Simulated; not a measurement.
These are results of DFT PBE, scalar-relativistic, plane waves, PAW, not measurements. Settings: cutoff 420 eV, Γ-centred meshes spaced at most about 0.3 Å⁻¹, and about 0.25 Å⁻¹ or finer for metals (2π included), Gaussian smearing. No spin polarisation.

Each guess is relaxed in cell and atoms at zero pressure, on a coarse mesh first where it starts far from rest and then on a converged one. The steps can't lower the symmetry of the start, but it can rise. Energies are static (0 K, no zero-point motion).

Two unrelaxed guesses for CdPtF₃:

Guess 1.

```
Cd Pt F
1.0
     4.31122    0.00000    0.00000
     0.00000    4.31122    0.00000
     0.00000    0.00000    4.79010
Cd Pt F
1 1 3
Cartesian
  2.1556 2.1556 2.3950
  0.0000 0.0000 0.0000
  0.0000 2.1556 0.0000
  2.1556 0.0000 0.0000
  2.1556 2.1556 0.0000
```

Guess 2.

```
Cd Pt F
1.0
     3.92769    0.00000    0.00000
     0.00000    3.92769    0.00000
     0.00000    0.00000    3.92769
Cd Pt F
1 1 3
Direct
  0.50000 0.50000 0.50000
  0.00000 0.00000 0.00000
  0.00000 0.00000 0.50000
  0.00000 0.50000 0.00000
  0.50000 0.00000 0.00000
```

Question: Where do they end, and which end is lower?

Answer: Guess 2 ends lower, by 162 meV/atom. Guess 1: P4/mmm at 17.8 Å³/atom → P4/mmm at 16.9 Å³/atom; Guess 2: Pm-3m at 12.1 Å³/atom → Pm-3m (cubic perovskite type) at 16.4 Å³/atom. Counting F atoms around Cd and Pt (those within 1.25 times the shortest such distance or 1.15 times the sum of covalent radii, 1.27 where that leaves under three; the shortest distance is added where it exceeds 1.18 times the sum of covalent radii), the end of guess 1 has Cd 2, Pt 4 from 2.3 Å and the end of guess 2 has Cd 12 from 3.1 Å, Pt 6. End of guess 1. Conventional cell: a = 4.627 Å, c = 3.947 Å. Cd has 2 F at 1.97 Å; Pt has 4 F at 2.31 Å; F on a site of symmetry mmm has 2 F at 2.31 Å and 2 Pt at 2.31 Å; 1 more site not described. End of guess 2. Conventional cell: a = 4.340 Å. Cd is surrounded by 12 F at 3.07 Å (long against covalent radii, as for large ions); around Pt lie 6 F at 2.17 Å; around F lie 2 Pt at 2.17 Å, 4 Cd at 3.07 Å and 8 F at 3.07 Å.

Ends held by symmetry can be saddle points. Neither end is the lowest form computed: that has space group Amm2 (No. 38) and lies 260 meV/atom below the better end. Weakly bound directions are ill-defined at this level, which has no dispersion term (P4/mmm), and this can change margins and order among such cells. These runs have no spin–orbit coupling, which can matter for Pt. In Pm-3m, P4/mmm an odd number of electrons in the primitive cell allows no gap without spin; a larger cell or a magnetic state could open one. A magnetic state wasn't ruled out in cells without spin, among them Pm-3m, P4/mmm. Some types were kept out of the candidates beforehand, so the set may lack a known form.
